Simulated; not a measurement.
An input and the part of its output that reports the observables at the nuclei.

The cell is a Materials Project structure (computed, not necessarily an observed phase), relaxed with PBE at fixed cell and then changed (atom 14 (S) replaced by Te, ions relaxed).

```yaml
crystal:
  lattice:
    - [3.8050880673, 0.0, 0.0]
    - [-1.9025440336, 3.2953029299, 0.0]
    - [0.0, 0.0, 24.9159345]
  atoms:
    - { symbol: Zn, position: [0.3333333333, 0.6666666667, 0.12511841] }
    - { symbol: Zn, position: [0.0, 0.0, 0.00015897] }
    - { symbol: Zn, position: [0.6666666667, 0.3333333333, 0.62504747] }
    - { symbol: Zn, position: [0.6666666667, 0.3333333333, 0.8751387] }
    - { symbol: Zn, position: [0.0, 0.0, 0.75002227] }
    - { symbol: Zn, position: [0.3333333333, 0.6666666667, 0.50007816] }
    - { symbol: Zn, position: [0.0, 0.0, 0.37508794] }
    - { symbol: Zn, position: [0.6666666667, 0.3333333333, 0.25012849] }
    - { symbol: S, position: [0.6666666667, 0.3333333333, 0.34372199] }
    - { symbol: S, position: [0.6666666667, 0.3333333333, 0.71858116] }
    - { symbol: S, position: [0.3333333333, 0.6666666667, 0.21873405] }
    - { symbol: S, position: [0.0, 0.0, 0.84367239] }
    - { symbol: S, position: [0.6666666667, 0.3333333333, 0.96881275] }
    - { symbol: Te, position: [0.0, 0.0, 0.09372606] }
    - { symbol: S, position: [0.3333333333, 0.6666666667, 0.59368598] }
    - { symbol: S, position: [0.0, 0.0, 0.46868621] }
kpoints:
  mp_grid: { grid: [8, 8, 2] }
scf:
  occupations: { method: fermi_dirac, width: 0.02 }
hamiltonian:
  xc: pbe
  pseudopotentials: { kind: paw }
output:
  forces: true
  stress: true
  populations: true
  efg:
    quadrupole_moments_barn: { Zn: 0.122, S: -0.0694 }
    contact_densities: true
relax:
  f_tol: 0.02
  max_steps: 60
```

```sh
dft run input.yaml --threads 1 --pin off --max-ram 3072MiB --backend cpu --events-out ev --progress --plain --runs-dir out
```

The run relaxes the ions first, and the block belongs to the relaxed positions.

Of the output, the block on the nuclei alone is shown; the set-up, the SCF iterations, energies, forces and stress are cut. One atom of each set with nearly equal values is shown.

```
--- PAW observables at the nuclei: V_zz in 10²¹ V/m², potentials from the cell's mean, atoms counted from 1 ---
  atom   1  Zn V_zz =    -0.552877   η = 0.0000   by run symmetry: allowed   C_q = -1.6310 MHz
            electrostatic potential = -3942.772879 V   contact ρ = 166612.359869 e/Å³
  atom   2  Zn V_zz =    +1.413485   η = 0.0000   by run symmetry: allowed   C_q = +4.1697 MHz
            electrostatic potential = -3942.497355 V   contact ρ = 166605.849671 e/Å³
  atom   3  Zn V_zz =    -0.184298   η = 0.0000   by run symmetry: allowed   C_q = -0.5437 MHz
            electrostatic potential = -3942.482764 V   contact ρ = 166604.851470 e/Å³
  atom   4  Zn V_zz =    -0.295534   η = 0.0000   by run symmetry: allowed   C_q = -0.8718 MHz
            electrostatic potential = -3942.552713 V   contact ρ = 166604.611024 e/Å³
  atom   5  Zn V_zz =    -0.295952   η = 0.0000   by run symmetry: allowed   C_q = -0.8730 MHz
            electrostatic potential = -3942.507075 V   contact ρ = 166604.720294 e/Å³
  atom   6  Zn V_zz =    -0.203628   η = 0.0000   by run symmetry: allowed   C_q = -0.6007 MHz
            electrostatic potential = -3942.462503 V   contact ρ = 166604.868075 e/Å³
  atom   7  Zn V_zz =    -0.211207   η = 0.0000   by run symmetry: allowed   C_q = -0.6231 MHz
            electrostatic potential = -3942.441324 V   contact ρ = 166604.870237 e/Å³
  atom   8  Zn V_zz =    -0.128781   η = 0.0000   by run symmetry: allowed   C_q = -0.3799 MHz
            electrostatic potential = -3942.419997 V   contact ρ = 166604.967652 e/Å³
  atom   9  S  V_zz =    -0.929790   η = 0.0000   by run symmetry: allowed   C_q = +1.5603 MHz
            electrostatic potential = -1633.935558 V   contact ρ = 19764.661493 e/Å³
  atom  10  S  V_zz =    -0.805802   η = 0.0000   by run symmetry: allowed   C_q = +1.3522 MHz
            electrostatic potential = -1633.999162 V   contact ρ = 19764.645727 e/Å³
  atom  11  S  V_zz =    -0.295959   η = 0.0000   by run symmetry: allowed   C_q = +0.4966 MHz
            electrostatic potential = -1633.846328 V   contact ρ = 19764.608351 e/Å³
  atom  12  S  V_zz =    -0.524385   η = 0.0000   by run symmetry: allowed   C_q = +0.8800 MHz
            electrostatic potential = -1634.048857 V   contact ρ = 19764.650624 e/Å³
  atom  13  S  V_zz =    -0.592085   η = 0.0000   by run symmetry: allowed   C_q = +0.9936 MHz
            electrostatic potential = -1634.042999 V   contact ρ = 19764.929874 e/Å³
  atom  14  Te V_zz =   +22.385092   η = 0.0000   by run symmetry: allowed
            electrostatic potential = -8647.257485 V   contact ρ = 1468701.790213 e/Å³
  atom  15  S  V_zz =    -0.901192   η = 0.0000   by run symmetry: allowed   C_q = +1.5123 MHz
            electrostatic potential = -1633.975501 V   contact ρ = 19764.638895 e/Å³
  atom  16  S  V_zz =    -0.902272   η = 0.0000   by run symmetry: allowed   C_q = +1.5141 MHz
            electrostatic potential = -1633.955324 V   contact ρ = 19764.641002 e/Å³
```

The relaxation (5 steps) took 5.2 min of wall time (5.2 min of CPU time) and 0.87 GiB at its peak, on 1 thread of Arm Neoverse V1 (aarch64; 8 cores open to the job, memory cap 3.0 GiB, no GPU), a shared host with a load of 0.9 a core.

The substituted crystal keeps its parent's cell, where the PBE pressure is 7 GPa, so with PBE the cell would grow if it were relaxed. Without spin–orbit coupling the gradients at and beside Te can be off by some per cent, at some sites by more. With a gap of 0.3 eV on this mesh, small gradients can still move by 0.1 × 10²¹ V/m² or more as the k-mesh gets denser.
